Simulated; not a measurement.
Computed with DFT PBE, scalar-relativistic, plane waves, PAW. All cells share a 420 eV cutoff and Γ-centred k meshes spaced about 0.3 Å⁻¹ or finer (0.25 for metals, 2π included). No spin polarisation.

Relaxed forms of Zn₂SnO₃:

Cell 1.

```
CELL_PARAMETERS angstrom
5.53372 0.00000 0.00000
-2.76686 4.79234 0.00000
0.00000 0.00000 6.28645
ATOMIC_POSITIONS crystal
Zn 0.00000 0.00000 0.50000
Zn 0.66667 0.33333 0.26770
Zn 0.33333 0.66667 0.73230
Zn 0.00000 0.00000 0.00000
Sn 0.33333 0.66667 0.15959
Sn 0.66667 0.33333 0.84041
O 0.00329 0.29537 0.28056
O 0.70463 0.70791 0.28056
O 0.29209 0.99671 0.28056
O 0.70791 0.00329 0.71944
O 0.99671 0.70463 0.71944
O 0.29537 0.29209 0.71944
```

Cell 2.

```
CELL_PARAMETERS angstrom
5.19868 -2.83883 0.00000
5.19868 2.83883 0.00000
0.00000 0.00000 5.76287
ATOMIC_POSITIONS crystal
Zn 0.49366 0.84733 0.99689
Zn 0.15267 0.50634 0.99689
Zn 0.84733 0.49366 0.49689
Zn 0.50634 0.15267 0.49689
Sn 0.22185 0.77815 0.51686
Sn 0.77815 0.22185 0.01686
O 0.54051 0.83279 0.34444
O 0.16721 0.45949 0.34444
O 0.85173 0.14827 0.47349
O 0.83279 0.54051 0.84444
O 0.45949 0.16721 0.84444
O 0.14827 0.85173 0.97349
```

Cell 3.

```
CELL_PARAMETERS angstrom
3.03745 -5.15940 0.00000
3.03745 5.15940 0.00000
-0.20659 0.00000 5.55960
ATOMIC_POSITIONS crystal
Zn 0.51437 0.15995 0.99187
Zn 0.15995 0.51437 0.99187
Zn 0.83393 0.49407 0.49765
Zn 0.49407 0.83393 0.49765
Sn 0.18473 0.18473 0.54488
Sn 0.83008 0.83008 0.03325
O 0.55284 0.17115 0.62773
O 0.17115 0.55284 0.62773
O 0.77840 0.77840 0.64300
O 0.82995 0.44761 0.13489
O 0.44761 0.82995 0.13489
O 0.20313 0.20313 0.92888
```

Cell 4.

```
CELL_PARAMETERS angstrom
-1.70539 1.70539 7.47024
1.70539 -1.70539 7.47024
1.70539 1.70539 -7.47024
ATOMIC_POSITIONS crystal
Zn 0.67840 0.67840 0.00000
Zn 0.32160 0.32160 0.00000
Sn 0.00000 0.00000 0.00000
O 0.75000 0.25000 0.50000
O 0.10635 0.60635 0.50000
O 0.39365 0.89365 0.50000
```

Their energies and Kohn–Sham gaps, in order of energy:

```csv
row,ΔE (meV/atom),gap on mesh (eV)
a,0,1.26
b,35,1.42
c,87,none
d,182,0.80
```

Problem. Which row belongs to which cell?

Solution. Row a is cell 3, row b is cell 2, row c is cell 4, row d is cell 1. Counting O atoms around Sn and Zn (those within 1.25 times the shortest such distance or 1.15 times the sum of covalent radii; a plus sign parts nearer from farther groups; the shortest distance is added where it is long for a bond; a slash parts the counts of unlike sites): cell 1 (P-3, 13.9 Å³/atom) has Zn 3/6/6 from 2.4 Å, Sn 3; cell 2 (Cmc2_1, 14.2 Å³/atom) has Zn 4, Sn 3; cell 3 (Cm, 14.5 Å³/atom) has Zn 4, Sn 3+1/4; cell 4 (I-4m2, 14.5 Å³/atom) has Zn 4, Sn 4.

Gaps are read on each cell's k mesh and can be smaller between its points; Kohn–Sham gaps at this level usually fall short of measured ones, and a small gap can close altogether. The zero gap of I-4m2 may come from the functional, which often closes small gaps. Cell 2 has imaginary phonons (to 31i cm⁻¹), so it is a saddle point at this level. A kick in its own cell came back all the same. With atoms moved at random, cell 3 came back. Cell 1 and cell 4 had no clear such test and can be saddle points.

Wall-clock times, where recorded: PBE cell relaxation (4 runs, 6 to 12 atoms), 2.6 to 7.5 min each on 1 to 4 threads; PBE phonon run, 59 min on 3 threads. They ran on Intel Xeon at 2.7 GHz. Launch command of the longest: `dft run input.yaml --threads 3 --pin off --max-ram 7680MiB --backend cpu --events-out ev --progress --plain --runs-dir out`. Each time covers all that its run computed. The hosts were shared, and the program was a development build.
